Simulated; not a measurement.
Level of theory: DFT PBE, scalar-relativistic, plane waves, PAW. Cutoff 420 eV, Γ-centred meshes of about 0.25 Å⁻¹ or finer for metals and 0.3 Å⁻¹ for insulators (2π included), Gaussian smearing. No spin polarisation.

All energies are static (0 K, no zero-point motion).

Compare these two cells of BaHgI4, each relaxed at this level.

A.

```yaml
crystal:
  lattice:
    - [4.29894, -4.55768, 0.00000]
    - [4.29894, 4.55768, 0.00000]
    - [-1.30959, 0.00000, 8.02600]
  atoms:
    - { symbol: Ba, position: [0.50000, 0.50000, 0.50000] }
    - { symbol: Hg, position: [0.00000, 0.00000, 0.50000] }
    - { symbol: I, position: [0.97487, 0.39865, 0.72819] }
    - { symbol: I, position: [0.60135, 0.02513, 0.27181] }
    - { symbol: I, position: [0.02513, 0.60135, 0.27181] }
    - { symbol: I, position: [0.39865, 0.97487, 0.72819] }
```

B.

```yaml
crystal:
  lattice:
    - [0.00000, 4.89649, 6.19617]
    - [4.86821, 0.00000, 6.19617]
    - [4.86821, 4.89649, 0.00000]
  atoms:
    - { symbol: Ba, position: [0.00000, 0.00000, 0.00000] }
    - { symbol: Hg, position: [0.50000, 0.50000, 0.50000] }
    - { symbol: I, position: [0.71807, 0.71807, 0.28193] }
    - { symbol: I, position: [0.28193, 0.28193, 0.71807] }
    - { symbol: I, position: [0.50000, 0.50000, 0.00000] }
    - { symbol: I, position: [0.00000, 0.00000, 0.50000] }
```

Problem. Which would you expect to be lower, and how large is the difference?

Solution. B is lower, by 27 meV/atom. A has space group C2/m (No. 12), 52.4 Å³/atom and a gap of 0.97 eV on its mesh; B has space group Fmmm (No. 69), 49.2 Å³/atom and a gap of 1.23 eV. Counting I atoms around Ba and Hg (those within 1.25 times the shortest such distance or 1.15 times the sum of covalent radii; a plus sign parts nearer from farther groups), A has Ba 4+4, Hg 4 and B has Ba 6, Hg 2. In A, Ba has 4 I at 3.46 Å, 4 I at 4.00 Å, 2 Hg at 4.30 Å and 2 Hg at 4.56 Å; Hg is surrounded by 4 I at 2.97 Å, 2 Ba at 4.30 Å, 4 I at 4.38 Å and 2 Ba at 4.56 Å; I has 1 Hg at 2.97 Å, 1 Ba at 3.46 Å, 2 I at 3.86–4.09 Å and 1 Ba at 4.00 Å. In B, Ba has 6 I at 3.45–3.49 Å; Hg has 2 I at 2.70 Å and 4 I at 3.45 Å; around I on a site of symmetry mm2 lie 1 Hg at 2.70 Å and 1 Ba at 3.49 Å; 1 more site not described. Both come from trial cells of a structure search, whose lowest cell (P1, 55.5 Å³/atom) lies 91 meV/atom below the lower of the two.

No dispersion correction is applied, so the spacing and binding between layers, chains or molecules are poorly described (C2/m), and this can change margins and order among such cells. These runs have no spin–orbit coupling, which can matter for Hg and I. Kohn–Sham gaps at this level usually fall short of measured ones. The missing spin–orbit coupling can work the other way here. Cells relaxed within their symmetry can be saddle points. Some candidate types were left out of the draw beforehand, so a known form may be missing.

Timing: 3 of the runs behind this (PBE cell relaxation; inputs of 6 atoms) needed 4.1 to 5.4 min of wall time each, on 1 to 4 threads of Arm Neoverse V1. Launch command of the longest: `dft run input.yaml --threads 4 --pin off --max-ram 10240MiB --backend cpu --events-out ev --progress --plain --runs-dir out`. The hosts were shared, and the program was a development build.
